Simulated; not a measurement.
YCu:

```
Y Cu
1.0
     0.00000    2.87800    2.87800
     2.87800    0.00000    2.87800
     2.87800    2.87800    0.00000
Y Cu
1 1
Cartesian
  2.8780 2.8780 2.8780
  0.0000 0.0000 0.0000
```

The cell was built by a generator and needn't be a form met in nature.

Base run:

* Program: an electronic-structure code
* Functional: revPBE
* Potentials or basis: built-in PAW
* Cutoff: 420 eV (not typed: the program's choice for these potentials)
* k mesh: 8 × 8 × 8
* Occupations: fermi-dirac, width 0.05 eV
* Spin: no spin polarisation

Its results: band gap on the k mesh none (metal or under the smearing width); pressure 1.5 GPa.

Question: The run is repeated on the same cell with these changes: functional from revPBE to PBE. What comes out?

Answer: Band gap on the k mesh none (metal or under the smearing width); pressure 0.0 GPa.

PBE binds more tightly than revPBE, so the same cell stands under less pressure.

Caveats: the PAW data sets come from PBE, with cores solved anew for the run's functional, which leaves a small shift of forces and pressure (some runs).

Wall time of the runs with 2 atoms in the input: PBE single point, 0.73 s; revPBE band structure, 2.5 s. They ran on 2 threads of Arm Neoverse V2. The times give a sense of scale, and aren't a controlled comparison. The hosts were shared, so the times are rough. The program was a development build.
